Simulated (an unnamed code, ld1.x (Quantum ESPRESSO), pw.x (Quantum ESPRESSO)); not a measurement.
Mg (Z = 12): does the RRKJ potential hold in the solid?

- Element: Mg (Z = 12)
- Generator: ld1.x (Quantum ESPRESSO) 7.5
- Type: norm-conserving RRKJ (Kleinman–Bylander form)
- Functional: PBE
- Relativity: scalar-relativistic
- Frozen core: [Ne]
- Valence charge: 2
- Reference configuration: 3s1 3p0 (charge +1)
- Partial waves: 3p (bound, empty): rc 2.34 bohr; 3s (bound): rc 1.38 bohr
- Local potential: the s channel
- Core correction: none

Atomic tests: cutoffs needed: 40 Ry and 100 Ry (the cutoffs (Ry, on a coarse ladder) from which the occupation-weighted sum of valence levels, in a spherical-Bessel basis at the reference potential, stays within 10 and 1 mRy of its value at 400 Ry); ghost test: ghost state, extra bound levels that the all-electron valence spectrum of the same l lacks: p at -8.0 eV; a true bound ghost makes a file unfit for plane-wave use (spherical-Bessel basis up to 400 Ry, 20 bohr box); largest excitation error: +79 meV (all-electron minus pseudo) for 3s0 3p1, out of 5 test configurations.

Crystal test: fcc Mg in pw.x 7.5, no spin, 13³ k-points, Fermi–Dirac smearing 0.01 Ry, cutoffs 120/480 Ry. The reference is all-electron LAPW (unnamed code) with the same functional, mesh and smearing; V0 and B0 come from Birch–Murnaghan fits to the pressures at five volumes. Errors are pseudo minus all-electron; Δ is the rms difference of the E(V) curves that follow from these fits, minima aligned, over ±6 % about the mean V0. Mesh and smearing are coarse, so the numbers serve the comparison and aren't converged zero-temperature values; the lattice is a test structure that the element need not adopt.

```tsv
V (Å³/atom)	P all-electron (GPa)	P pseudo (GPa)
22.038	1.91	-0.84
22.618	0.86	-1.73
23.198	-0.07	-2.49
23.778	-0.88	-3.18
24.358	-1.60	-3.80
```

All-electron: a0 = 4.524 Å (V0 = 23.15 Å³/atom), B0 = 35.0 GPa.

Pseudopotential: mean pressure error (GPa): -2.45. The pressure does not cross zero within the volumes sampled, so no fit is given. This is a poor potential for the solid. Note: ghost state, extra bound levels that the all-electron valence spectrum of the same l lacks: p at -8.0 eV. A true bound ghost makes a file unfit for plane-wave use.

Q: At the middle volume, how do free energy and pressure move when the wave cutoff is lowered (ecutrho kept at four times it)?

A:

| cutoff (Ry) | shift of F (meV/atom) | shift of P (GPa) |
| --- | --- | --- |
| 54 | +61.4 | +0.65 |
| 72 | +49.3 | +0.15 |
| 96 | +9.6 | +0.01 |

Input at the middle volume:

```
&control
  calculation='scf', prefix='x', pseudo_dir='./', outdir='./tmp', tstress=.true., disk_io='none'
/
&system
  ibrav=0, nat=1, ntyp=1, ecutwfc=120, ecutrho=480, nbnd=8,
  occupations='smearing', smearing='fd', degauss=0.01
/
&electrons
  conv_thr=1e-09, mixing_beta=0.4, electron_maxstep=70
/
ATOMIC_SPECIES
Mg 1.0 Mg.UPF
CELL_PARAMETERS angstrom
  0.00000000 2.26363734 2.26363734
  2.26363734 0.00000000 2.26363734
  2.26363734 2.26363734 0.00000000
ATOMIC_POSITIONS crystal
Mg 0.0000 0.0000 0.0000
K_POINTS automatic
13 13 13 0 0 0
```

```bash
pw.x < Mg.scf.in > Mg.scf.out
```

Lines of the output:

```
Message from routine setup:
     using ibrav=0 with symmetry is DISCOURAGED, use correct ibrav instead
     lattice parameter (alat)  =       6.0495  a.u.
     unit-cell volume          =     156.5479 (a.u.)^3
     number of electrons       =         2.00
     number of Kohn-Sham states=            8
     kinetic-energy cutoff     =     120.0000  Ry
     charge density cutoff     =     480.0000  Ry
     scf convergence threshold =      1.0E-09
     Exchange-correlation= PBE
     number of k points=    84  Fermi-Dirac smearing, width (Ry)=  0.0100
     iteration #  1     ecut=   120.00 Ry     beta= 0.40
     total energy              =      -1.78308479 Ry
     estimated scf accuracy    <       0.01560892 Ry
     iteration #  2     ecut=   120.00 Ry     beta= 0.40
     total energy              =      -1.78432286 Ry
     estimated scf accuracy    <       0.00563319 Ry
     iteration #  3     ecut=   120.00 Ry     beta= 0.40
     total energy              =      -1.78450791 Ry
     estimated scf accuracy    <       0.00000335 Ry
     iteration #  4     ecut=   120.00 Ry     beta= 0.40
     c_bands:  1 eigenvalues not converged
     c_bands:  1 eigenvalues not converged
     c_bands:  1 eigenvalues not converged
     c_bands:  1 eigenvalues not converged
     c_bands:  2 eigenvalues not converged
     c_bands:  1 eigenvalues not converged
     total energy              =      -1.78461128 Ry
     estimated scf accuracy    <       0.00000694 Ry
     iteration #  5     ecut=   120.00 Ry     beta= 0.40
     total energy              =      -1.78467597 Ry
     estimated scf accuracy    <       0.00000034 Ry
     iteration #  6     ecut=   120.00 Ry     beta= 0.40
     total energy              =      -1.78467994 Ry
     estimated scf accuracy    <       0.00000019 Ry
     iteration #  7     ecut=   120.00 Ry     beta= 0.40
     total energy              =      -1.78468439 Ry
     estimated scf accuracy    <          6.2E-09 Ry
     iteration #  8     ecut=   120.00 Ry     beta= 0.40
     total energy              =      -1.78468495 Ry
     estimated scf accuracy    <          2.8E-09 Ry
     iteration #  9     ecut=   120.00 Ry     beta= 0.40
     total energy              =      -1.78468497 Ry
     estimated scf accuracy    <          1.2E-09 Ry
     iteration # 10     ecut=   120.00 Ry     beta= 0.40
     the Fermi energy is     3.4631 ev
!    total energy              =      -1.78468498 Ry
     estimated scf accuracy    <          1.5E-10 Ry
     smearing contrib. (-TS)   =      -0.00194984 Ry
     The total energy is F=E-TS. E is the sum of the following terms:
     one-electron contribution =       1.21815994 Ry
     hartree contribution      =       0.00579420 Ry
     xc contribution           =      -0.86305569 Ry
     ewald contribution        =      -2.14363360 Ry
     convergence has been achieved in  10 iterations
          total   stress  (Ry/bohr**3)                   (kbar)     P=      -24.92
     Message from routine punch:
     Nothing written, as per user request (disk_io='none')
```

The run at the middle volume (84 k-points, 10 iterations) took about 50 s on one core of a shared host (Neoverse-V2, 96 threads, 742 GiB, load 76).
